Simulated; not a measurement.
Computed with DFT PBE, scalar-relativistic, plane waves, PAW. All cells share a 420 eV cutoff and Γ-centred k meshes spaced at most about 0.3 Å⁻¹ (about 0.25 or finer for metals, 2π included). No spin polarisation.

These are static total energies at zero pressure.

Two relaxed structures of Ti3NO2:

A.

```xyz
12
Lattice="5.2288 0.0000 0.0000 0.0000 2.9680 0.0000 -0.1828 0.0000 7.5990" Properties=species:S:1:pos:R:3 pbc="T T T"
Ti    0.3732    2.2260    2.6513
Ti    2.9308    0.7420    2.6854
Ti    1.1125    0.7420    0.0520
Ti    3.9335    2.2260    7.5471
Ti    4.6728    0.7420    4.9477
Ti    2.1153    2.2260    4.9136
N     1.1927    0.7420    3.8242
N     3.8534    2.2260    3.7748
O     4.6378    0.7420    1.3639
O     2.1806    2.2260    1.2113
O     0.4082    2.2260    6.2351
O     2.8654    0.7420    6.3878
```

B.

```xyz
6
Lattice="4.9488 0.0000 0.0000 -2.4744 4.2858 0.0000 0.0000 0.0000 2.7689" Properties=species:S:1:pos:R:3 pbc="T T T"
Ti   -1.6667    2.8869    0.0000
Ti    3.3335    0.0000    0.0000
Ti    0.8077    1.3989    0.0000
N     0.0000    0.0000    1.3844
O     2.4744    1.4286    1.3844
O     0.0000    2.8572    1.3844
```

Problem. Which is lower in energy, and by how much?

Solution. A is lower, by 42 meV/atom. A has N and O ordered on rock salt sites, space group P2_1/m (No. 11), 9.8 Å³/atom and no gap on its mesh; B has N and O ordered on tungsten carbide sites, space group P-62m (No. 189), 9.8 Å³/atom and no gap. Counting N or O atoms around Ti (for each partner element, those within 1.25 times its shortest distance or 1.15 times the sum of covalent radii, where it is the nearest in units of that sum or under 1.3), A and B both have Ti 6. Origin: A, invented, then shaken at random and relaxed again; B, invented.

In P-62m an odd number of electrons in the primitive cell allows no gap without spin; a larger cell or a magnetic state could open one. A magnetic state wasn't ruled out in cells without spin, among them P2_1/m. Cells relaxed within their symmetry can be saddle points.
